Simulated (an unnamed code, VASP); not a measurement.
## Si26MoC27 (Mo_Si): VASP beside the unnamed code

One calculation is typed for both programs; each brings its own data sets. How far apart do they land? The structure shown is the start of the unnamed-code relaxation below; VASP solves that cell, so the two are compared at the walk's first step.

Calculated with the unnamed code; plane waves, with VASP 6.6.1 beside it; r2SCAN.

## 1. Set-up

The cell holds 54 atoms: 26 Si, 27 C and 1 Mo. Cell: a = 9.242 Å, b = 9.242 Å, c = 9.242 Å, α = 60.0°, β = 60.0°, γ = 60.0°. It derives from SiC (SiC (F-43m)). Nearest the centre at fractional (0.333, 0.667, 0.667): Mo54 at 0.05 Å, C35 at 1.87 Å, C44 at 1.91 Å, C41 at 1.93 Å, C43 at 1.94 Å, Si12 at 3.03 Å, Si25 at 3.03 Å, Si26 at 3.04 Å.

## 2. The unnamed code: relaxation, r2SCAN

The unnamed code runs on its PAW soft_1 files.

The two programs are compared at the cell with which this relaxation starts, whose forces are those of its first step.

input.yaml reads:

```yaml
crystal:
  lattice:
    - [0.0, 6.53488873, 6.53488873]
    - [6.53488873, 0.0, 6.53488873]
    - [6.53488873, 6.53488873, 0.0]
  atoms:
    - { symbol: Si, position: [0.0, 0.0, 0.0] }
    - { symbol: C, position: [0.08333333, 0.08333333, 0.08333333] }
    - { symbol: Si, position: [0.0, 0.0, 0.33333333] }
    - { symbol: C, position: [0.08333333, 0.08333333, 0.41666667] }
    - { symbol: Si, position: [0.0, 0.0, 0.66666667] }
    - { symbol: C, position: [0.08333333, 0.08333333, 0.75] }
    - { symbol: Si, position: [0.0, 0.33333333, 0.0] }
    - { symbol: C, position: [0.08333333, 0.41666667, 0.08333333] }
    - { symbol: Si, position: [0.0, 0.33333333, 0.33333333] }
    - { symbol: C, position: [0.08333333, 0.41666667, 0.41666667] }
    - { symbol: Si, position: [0.0, 0.33333333, 0.66666667] }
    - { symbol: C, position: [0.08333333, 0.41666667, 0.75] }
    - { symbol: Si, position: [0.0, 0.66666667, 0.0] }
    - { symbol: C, position: [0.08333333, 0.75, 0.08333333] }
    - { symbol: Si, position: [0.0, 0.66666667, 0.33333333] }
    - { symbol: C, position: [0.08333333, 0.75, 0.41666667] }
    - { symbol: Si, position: [0.0, 0.66666667, 0.66666667] }
    - { symbol: C, position: [0.08333333, 0.75, 0.75] }
    - { symbol: Si, position: [0.33333333, 0.0, 0.0] }
    - { symbol: C, position: [0.41666667, 0.08333333, 0.08333333] }
    - { symbol: Si, position: [0.33333333, 0.0, 0.33333333] }
    - { symbol: C, position: [0.41666667, 0.08333333, 0.41666667] }
    - { symbol: Si, position: [0.33333333, 0.0, 0.66666667] }
    - { symbol: C, position: [0.41666667, 0.08333333, 0.75] }
    - { symbol: Si, position: [0.33333333, 0.33333333, 0.0] }
    - { symbol: C, position: [0.41666667, 0.41666667, 0.08333333] }
    - { symbol: Si, position: [0.33333333, 0.33333333, 0.33333333] }
    - { symbol: C, position: [0.41666667, 0.41666667, 0.41666667] }
    - { symbol: Si, position: [0.33333333, 0.33333333, 0.66666667] }
    - { symbol: C, position: [0.41666667, 0.41666667, 0.75] }
    - { symbol: Si, position: [0.33333333, 0.66666667, 0.0] }
    - { symbol: C, position: [0.41666667, 0.75, 0.08333333] }
    - { symbol: Si, position: [0.33333333, 0.66666667, 0.33333333] }
    - { symbol: C, position: [0.41666667, 0.75, 0.41666667] }
    - { symbol: Mo, position: [0.33333333, 0.66666667, 0.66666667] }
    - { symbol: C, position: [0.41666667, 0.75, 0.75] }
    - { symbol: Si, position: [0.66666667, 0.0, 0.0] }
    - { symbol: C, position: [0.75, 0.08333333, 0.08333333] }
    - { symbol: Si, position: [0.66666667, 0.0, 0.33333333] }
    - { symbol: C, position: [0.75, 0.08333333, 0.41666667] }
    - { symbol: Si, position: [0.66666667, 0.0, 0.66666667] }
    - { symbol: C, position: [0.75, 0.08333333, 0.75] }
    - { symbol: Si, position: [0.66666667, 0.33333333, 0.0] }
    - { symbol: C, position: [0.75, 0.41666667, 0.08333333] }
    - { symbol: Si, position: [0.66666667, 0.33333333, 0.33333333] }
    - { symbol: C, position: [0.75, 0.41666667, 0.41666667] }
    - { symbol: Si, position: [0.66666667, 0.33333333, 0.66666667] }
    - { symbol: C, position: [0.75, 0.41666667, 0.75] }
    - { symbol: Si, position: [0.66666667, 0.66666667, 0.0] }
    - { symbol: C, position: [0.75, 0.75, 0.08333333] }
    - { symbol: Si, position: [0.66666667, 0.66666667, 0.33333333] }
    - { symbol: C, position: [0.75, 0.75, 0.41666667] }
    - { symbol: Si, position: [0.66666667, 0.66666667, 0.66666667] }
    - { symbol: C, position: [0.75, 0.75, 0.75] }
  host:
    repeats: [3, 3, 3]
    atoms:
      - { symbol: Si, position: [0.0, 0.0, 0.0] }
      - { symbol: C, position: [0.25, 0.25, 0.25] }
basis:
  ecutwfc: 500
  xc_grid: 2
hamiltonian:
  xc: r2scan
  pseudopotentials: { kind: paw, paw: { folder: soft_1 } }
kpoints:
  mp_grid: { grid: [2, 2, 2], shift: [0.5, 0.5, 0.5] }
magnetization:
  spin_polarized: true
  initial_magnetization: 2
  spin_locking: { lock_magnetization: hard }
scf:
  occupations: { method: fixed }
  max_iter: 100
output:
  forces: true
  charged_corrections:
    epsilon: 7.06
    static_epsilon: 10.43
    defect_position: [0.333333, 0.666667, 0.666667]
relax:
  f_tol: 0.02
  max_steps: 80
  random_displacement: { amplitude: 0.05, seed: 8060 }
checkpoint:
  write: "../q0_M2.relax.run"
  compress: false
  write_wavefunctions: true
  write_every: 100000
```

The run is started by

```
> dft run input.yaml --threads 4 --pin off --max-ram 7536MiB --backend cpu --events-out ev --progress --plain --runs-dir out
```

Numbers of over 12 decimals in the logs are rounded to 6 here.

The program printed:

```text
Warning: This run holds its total moment fixed (magnetization.spin_locking.lock_magnetization: hard) and mixes its density by anderson or broyden (scf.mixing.algorithm, typed or taken by auto). Slabs with a fixed moment have converged under broyden above another state at the same moment, at the default mixing steps and at smaller ones, and under scf.lower_state_search: standard, light or off a state that such a mixer [...]
Engine: dft, aarch64-unknown-linux-gnu
Pseudopotentials: kind: paw
Pseudopotential: Si, paw, valence charge 4, recommended cutoff 500 eV (meta_gga), soft_1/Si.paw
Pseudopotential: C, paw, valence charge 4, recommended cutoff 500 eV (meta_gga), soft_1/C.paw
Pseudopotential: Mo, paw, valence charge 14, recommended cutoff 500 eV (meta_gga), soft_1/Mo.paw
Functional definition: r2SCAN
  parameter k0 = 0.174
  parameter k1 = 0.065
  parameter a1 = 4.9479
  exchange = r2scan_x(k0 = k0, k1 = k1, a1 = a1)
  correlation = r2scan_c
Crystal: 54 atoms, lattice volume = 558.142 Å³
Basis set: ecut = 500 eV, 14163 PW (Γ), exchange–correlation on 144×144×144 points (8 copies of the dense FFT grid, shifted against one another)
Bands: 168, of which v1, the nominal top of the filled ones, is band 113 counted from 1 (112 counted from 0)
Symmetry: 1 space group operations
k-points: 4 of 8 (time reversal used)
Non-local potential: Si, projectors of the file, l = 0: 2, l = 1: 2, l = 2: 1
Non-local potential: C, projectors of the file, l = 0: 2, l = 1: 2, l = 2: 1
Non-local potential: Mo, projectors of the file, l = 0: 3, l = 1: 2, l = 2: 2, l = 3: 1
PAW form: soft (Blöchl's): semilocal exchange-correlation on the pseudo side does not see the compensation charge
PAW frozen core: Si, regenerated for the run's functional (the file was generated under x = pbe(κ = 0.804, μ = 0.219515), c = pbe(β = 0.066725))
PAW frozen core: C, regenerated for the run's functional (the file was generated under x = pbe(κ = 0.804, μ = 0.219515), c = pbe(β = 0.066725))
PAW frozen core: Mo, regenerated for the run's functional (the file was generated under x = pbe(κ = 0.804, μ = 0.219515), c = pbe(β = 0.066725))
PAW one-centre angular grid: Si, 302 points (default); XC on 160 Gauss nodes
PAW one-centre angular grid: C, 302 points (default); XC on 219 of its mesh's 2255 points in the sphere
PAW one-centre angular grid: Mo, 590 points (default); XC on 160 Gauss nodes
Initial density: superposition of atomic densities (chi_scale 0.1, normalization cell)
Starting moments: Σ|m| = 2 μB on 54 of 54 sites
Initial wavefunctions: pseudopotential atomic-orbital guess
Functional: x = r2scan, c = r2scan; τ floored in thin density (d = 2e-4 eV/Å³)
SCF iter   1: F=—  HF=-28427.268632 eV  |F-HF|=—  |Δ(HF+E_count)|=         —  Δρ=7.73e-2 (↑7.37e-2 ↓7.73e-2)  dr2=1.63e2  dr2_τ=4.06e0  dr2_m=8.53e-2  M=2.000 μB ∫|m|=2.000 μB  β_m=1.20  ethr=3.10e-3  ⟨swp⟩=5.0  Hψ=4662  notcnv=0  defer=410
preconditioner: auto → Resta (q_TF=auto, 2.347 Å⁻¹)  ε∞=4.0  [insulator: Δε(μ)=0.031 eV  Ē_g=13.493 eV  n_scr=112 (ndim 8)  ℏωp=23.2 eV  f_vac=0.000  ε∞_Penn≈4.0]
spin=Collinear: Resta preconditioning applied to the charge; magnetization (m = ρ↑ − ρ↓) channel mixes plain (no charge-response kernel on spin).
SCF iter   2: F=—  HF=-28396.147628 eV  |F-HF|=—  |Δ(HF+E_count)|=    3.11e1  Δρ=4.34e-2 (↑4.34e-2 ↓4.26e-2)  dr2=4.82e1  dr2_τ=4.06e-1  dr2_m=2.64e-1  M=2.000 μB ∫|m|=2.124 μB  β_m=1.20  ethr=3.10e-3  ⟨swp⟩=3.1  Hψ=2405  notcnv=0  defer=417  κ⁻¹=1.0e0(r=1)
SCF iter   3: F=—  HF=-28387.444974 eV  |F-HF|=—  |Δ(HF+E_count)|=    8.70e0  Δρ=2.08e-2 (↑1.98e-2 ↓2.08e-2)  dr2=8.35e0  dr2_τ=5.89e-2  dr2_m=8.72e-2  M=2.000 μB ∫|m|=2.230 μB  β_m=1.20  ethr=3.10e-3  ⟨swp⟩=3.0  Hψ=2173  notcnv=0  defer=418  κ⁻¹=1.4e-1(r=2)
SCF iter   4: F=—  HF=-28387.744863 eV  |F-HF|=—  |Δ(HF+E_count)|=   3.00e-1  Δρ=1.09e-2 (↑1.08e-2 ↓1.09e-2)  dr2=1.53e0  dr2_τ=9.47e-3  dr2_m=3.66e-3  M=2.000 μB ∫|m|=2.185 μB  β_m=1.20  ethr=3.10e-3  ⟨swp⟩=2.2  Hψ=2031  notcnv=0  defer=410  κ⁻¹=1.2e-2(r=3)
SCF iter   5: F=—  HF=-28387.990350 eV  |F-HF|=—  |Δ(HF+E_count)|=   2.45e-1  Δρ=6.14e-3 (↑6.14e-3 ↓6.02e-3)  dr2=4.80e-1  dr2_τ=3.11e-3  dr2_m=9.54e-4  M=2.000 μB ∫|m|=2.182 μB  β_m=1.20  ethr=6.76e-4  ⟨swp⟩=2.0  Hψ=988  notcnv=0  defer=423  κ⁻¹=2.3e-3(r=4)
[...]
k-point 2 ↑: bands = [... 109 lower, 9.0287, 9.1631, 9.3465, 10.8045, 11.0586, 11.7170, 12.5762, 12.7592, ... 51 higher]
  k-point 3 ↓: bands = [... 109 lower, 9.0686, 9.1869, 9.3780, 11.7779, 12.6189, 12.7929, 12.8786, 13.1807, ... 51 higher]
--- Relaxed structure (5 steps of the walk, 5 accepted, 0 SCFs on fresh bases) ---
  F+E_penalty+E_count = -28390.50035681 eV   max|allowed force component| = 1.393e-2 eV/Å
  atoms:
    - { symbol: Si, position: [0.000501136, -0.00117916, 0.000970174] }
    - { symbol: C, position: [0.083848, 0.082205, 0.084361] }
    - { symbol: Si, position: [0.000515409, -0.00118833, 0.334425] }
    - { symbol: C, position: [0.083780, 0.082336, 0.417692] }
    - { symbol: Si, position: [-0.00195904, 0.0011329, 0.667749] }
    - { symbol: C, position: [0.083802, 0.082321, 0.750965] }
    - { symbol: Si, position: [0.000518191, 0.332279, 0.000956277] }
    - { symbol: C, position: [0.083793, 0.415539, 0.084481] }
    - { symbol: Si, position: [0.000443624, 0.332194, 0.334345] }
    - { symbol: C, position: [0.083790, 0.415557, 0.417712] }
    - { symbol: Si, position: [0.000430643, 0.332203, 0.667736] }
    - { symbol: C, position: [0.083782, 0.415543, 0.750993] }
    - { symbol: Si, position: [-0.00197569, 0.665619, 0.00329491] }
    - { symbol: C, position: [0.083804, 0.748813, 0.084471] }
    - { symbol: Si, position: [0.000437317, 0.665575, 0.334357] }
    - { symbol: C, position: [0.083779, 0.748835, 0.417702] }
    - { symbol: Si, position: [-0.00179397, 0.665597, 0.667738] }
    - { symbol: C, position: [0.066064, 0.754799, 0.756959] }
    - { symbol: Si, position: [0.333806, -0.00113749, 0.00103672] }
    - { symbol: C, position: [0.417232, 0.082094, 0.084276] }
    - { symbol: Si, position: [0.333856, 0.00113868, 0.331921] }
    - { symbol: C, position: [0.417052, 0.082303, 0.417720] }
    - { symbol: Si, position: [0.333862, 0.00121321, 0.667780] }
    - { symbol: C, position: [0.417235, 0.082189, 0.751135] }
    - { symbol: Si, position: [0.333856, 0.329728, 0.00332387] }
    - { symbol: C, position: [0.417059, 0.415558, 0.084463] }
    - { symbol: Si, position: [0.333819, 0.332195, 0.334350] }
    - { symbol: C, position: [0.417078, 0.415542, 0.417698] }
    - { symbol: Si, position: [0.333836, 0.329906, 0.667754] }
    - { symbol: C, position: [0.423074, 0.397719, 0.756985] }
    - { symbol: Si, position: [0.333866, 0.665617, 0.00338759] }
    - { symbol: C, position: [0.417241, 0.748972, 0.084359] }
    - { symbol: Si, position: [0.333842, 0.665578, 0.332097] }
    - { symbol: C, position: [0.423061, 0.754815, 0.399921] }
    - { symbol: Mo, position: [0.334033, 0.665598, 0.667863] }
    - { symbol: C, position: [0.423185, 0.754952, 0.757109] }
    - { symbol: Si, position: [0.667107, -0.00116704, 0.000995263] }
    - { symbol: C, position: [0.750433, 0.082191, 0.084351] }
    - { symbol: Si, position: [0.667052, -0.00117821, 0.334426] }
    - { symbol: C, position: [0.750453, 0.082209, 0.417756] }
    - { symbol: Si, position: [0.667144, -0.00113605, 0.667709] }
    - { symbol: C, position: [0.750382, 0.082085, 0.751125] }
    - { symbol: Si, position: [0.667068, 0.332266, 0.000968575] }
    - { symbol: C, position: [0.750455, 0.415585, 0.084371] }
    - { symbol: Si, position: [0.667050, 0.332272, 0.334424] }
    - { symbol: C, position: [0.750573, 0.415535, 0.417698] }
    - { symbol: Si, position: [0.669430, 0.329726, 0.667767] }
    - { symbol: C, position: [0.750545, 0.415557, 0.750980] }
    - { symbol: Si, position: [0.667141, 0.665547, 0.00103068] }
    - { symbol: C, position: [0.750378, 0.748957, 0.084265] }
    - { symbol: Si, position: [0.669411, 0.665604, 0.331910] }
    - { symbol: C, position: [0.750551, 0.748815, 0.417723] }
    - { symbol: Si, position: [0.669475, 0.665626, 0.667784] }
    - { symbol: C, position: [0.750458, 0.748977, 0.751146] }
```

Wall time 3.9 min (4 threads of Arm Neoverse V2, shared host); peak memory 3.4 GiB.

The column dr2 measures how far the density is from self-consistency, as an energy; F and HF (Harris–Foulkes) agree once it is small.

(Continued in part 2 of 2.)

[Lines on the potential files, build, host, timing and source positions are cut from VASP's logs without a mark.]

[Logs are printed without paths, hosts, clocks, repeated set-up lines and the standing remarks that a program may print on its own settings, such as how far it seeks lower states.]

[Hosts, paths, dates, database ids (printed as entryN), source tags and the programs' standing remarks are cut or masked in the printed files.]

[VASP runs that did not converge can be left out without a line of their own.]
